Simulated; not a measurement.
**Structure relaxation of Si2As**

Theory: DFT PBE, scalar-relativistic, plane waves, PAW. Cutoff 420 eV, Γ-centred k mesh, Gaussian smearing, no spin polarisation in the final step.

Si2As was placed on the sites of a reported TiSi2 cell (Fddd, No. 70), with As in place of Ti, at a guessed volume.

```
CELL_PARAMETERS angstrom
0.00000 4.25479 4.40306
2.46578 0.00000 4.40306
2.46578 4.25479 0.00000
ATOMIC_POSITIONS crystal
Si 0.08300 0.41700 0.08300
Si 0.41700 0.08300 0.41700
Si 0.16700 0.83300 0.16700
Si 0.83300 0.16700 0.83300
As 0.75000 0.75000 0.75000
As 0.50000 0.50000 0.50000
```

Cell and atoms relax at zero pressure; the relaxation can't lower the symmetry of the start. After a coarse first stage the cell is made exact in the group found at 0.06 Å.

The zero of energy is the elements' standard structures at the same level; no fitted shifts are applied.

Task: Which crystal results?

Result: It ends in I4_1/amd (No. 141). Conventional cell: a = 4.834 Å, c = 8.729 Å. Around Si lie 3 Si at 2.44–2.52 Å and 2 As at 2.59 Å; As is coordinated by 4 Si at 2.59 Å.

```
Si As
1.0
    -2.41712    2.41712    4.36446
     2.41712   -2.41712    4.36446
     2.41712    2.41712   -4.36446
Si As
4 2
Direct
  0.60570 0.10570 0.50000
  0.89430 0.39430 0.50000
  0.14430 0.14430 0.00000
  0.85570 0.85570 0.00000
  0.25000 0.75000 0.50000
  0.50000 0.50000 0.00000
```

Task: What are its volume, energy, density and gap?

Result: The volume per atom is 17.00 Å³, the density is 4.27 g/cm³ and the energy over the elements is 0.25 eV/atom. The gap on the 10×10×10 mesh is 0 eV (a metal).

The final run used a 10×10×10 mesh on its 6-atom cell and 0.10 eV smearing. The k mesh leaves about 4 meV/atom of noise in metals. A structure relaxed within its symmetry needn't be a true minimum. The steps took of the order of 11 core-minutes in all.